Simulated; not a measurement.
# SiO₂ — ¹⁷O NMR of the central transition

Cell: an entry of the Crystallography Open Database (COD; perhaps a calculated or model structure) whose atoms were relaxed with PBE, the cell held.

```cif
data_SiO2
_symmetry_space_group_name_H-M 'I2_12_12_1'
_symmetry_Int_Tables_number 24
_cell_length_a 4.1154
_cell_length_b 4.4201
_cell_length_c 15.5724
_cell_angle_alpha 90.000
_cell_angle_beta 90.000
_cell_angle_gamma 90.000
loop_
_atom_site_label
_atom_site_type_symbol
_atom_site_symmetry_multiplicity
_atom_site_Wyckoff_symbol
_atom_site_fract_x
_atom_site_fract_y
_atom_site_fract_z
Si1 Si 4 c 0.0000 0.2500 0.3108
Si3 Si 4 c 0.5000 0.7500 0.0627
O5 O 8 d 0.7397 0.5659 0.1282
O9 O 4 a 0.8224 0.0000 0.2500
O11 O 4 b 0.7500 0.0563 0.5000
```

One atom of each set is listed; the run and its k-mesh use a cell of 12 atoms with edges of 8.35, 8.35, 8.35 Å.

Method: Kohn–Sham DFT, r2SCAN, plane waves and PAW, scalar-relativistic, 500 eV cutoff, Γ-centred 7×7×7 k-points, Fermi–Dirac smearing 0.02 eV.

¹⁷O has I = 5/2 and Q = -25.58 mb (Pyykkö 2018); at 35.2 T its Larmor frequency is ν₀ = 203.3 MHz. Only the quadrupole interaction is simulated: positions count from each site's isotropic chemical shift, and J coupling is left out, as are shift anisotropy and dipolar coupling, which fast spinning averages.

Q: What does the ¹⁷O spectrum (fast magic-angle spinning) show for each site?

A: 

```csv
site,first shell,C_Q (MHz),η,P_Q (MHz),δ_QIS (ppm),breadth (kHz)
O5,"2 Si at 1.64–1.65 Å, angle 120°",-5.41,0.71,5.84,-4.95,2.31
O9,"2 Si at 1.63 Å, angle 127°",-5.38,0.54,5.64,-4.62,2.18
O11,"2 Si at 1.66 Å, angle 118°",-5.75,0.85,6.40,-5.95,2.72
```

δ_QIS = −(ν_Q²/30ν₀²)[I(I+1) − 3/4](1 + η²/3) × 10⁶ ppm with ν_Q = 3|C_Q|/[2I(2I−1)]; it falls as 1/B₀² in ppm, and the breadth as 1/B₀ in kHz.

At O5 and O9 V_zz runs parallel to the line that joins its two neighbours (within 8°) in each case.

The largest force is 0.5 eV/Å, so the atoms aren't at the calculated equilibrium and relaxing them would move these values.

The run took 33 s of wall time (33 s of CPU time) and 0.87 GiB at its peak, on 1 thread of AMD EPYC 9R45 96-Core Processor (Zen 5) (x86_64; 4 cores open to the job, memory cap 3.0 GiB, no GPU), a shared host with a load of 0.6 a core.
